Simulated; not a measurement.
## A Ti vacancy in rutile TiO2, 71 atoms, charge −4

All numbers come from an electronic-structure code (PAW, plane waves, no spin–orbit coupling) at the single k point (¼, ¼, ¼) without its symmetry partners. The atoms were relaxed with PBEsol in a fixed cell; other functionals are single points on those atoms unless said otherwise. The valence top and gap of the host come from its small cell on a dense mesh, with the band extrema sought between the mesh points, lined up by the mean potential, PBEsol gap 1.87 eV, r²SCAN gap 2.24 eV. The charge correction uses an assumed dielectric constant of 100.

Cell: a = 9.183 Å, b = 9.183 Å, c = 8.817 Å, α = 90.00°, β = 90.00°, γ = 90.00°.

Nearest atoms after relaxation, from the placed atom (for vacancies from the middle of the vacant sites): O at 2.04 Å, O at 2.05 Å, O at 2.14 Å, O at 2.15 Å, O at 2.15 Å, O at 2.16 Å, Ti at 2.83 Å, Ti at 2.84 Å.

Chemical potentials μ are those of reference phases of the elements at zero temperature by the same functional (the usual solids, diamond for C, grey Sn, and the molecules H2, N2, O2, F2, Cl2, Br2 and S8).

```tsv
functional	E(defect) − E(host) − Σ nμ + q·E_VBM (eV)	monopole (eV)	alignment (eV)	formation energy at E_F = VBM (eV)	moment (μB)	wall time, shared host
PBEsol	11.77	0.36	1.35	13.48	0.0	51 s on NVIDIA H100 (relaxation)
r²SCAN	13.33	0.36	1.41	15.10	0.0	24 s on NVIDIA H100
```

r²SCAN one-electron levels near the gap (the ten most localised at most), from the host's valence top, not corrected for the charge's images:

| level (eV) | spin | filling | atoms sharing it | element of the atom with most weight |
| --- | --- | --- | --- | --- |
| -0.19 | up | 1.00 | 46.7 | spread |
| -0.19 | down | 1.00 | 46.7 | spread |
| 2.24 | up | 0.00 | 12.8 | Ti |
| 2.24 | down | 0.00 | 12.8 | Ti |
| 2.32 | up | 0.00 | 18.5 | Ti |
| 2.32 | down | 0.00 | 18.5 | Ti |
| 2.48 | up | 0.00 | 22.0 | spread |
| 2.48 | down | 0.00 | 22.0 | spread |

All elements are taken at their own reference at once; growth conditions shift these energies, within the limits that competing phases set.

One k point and a cell of this size can leave errors of several tenths of an eV in such numbers.
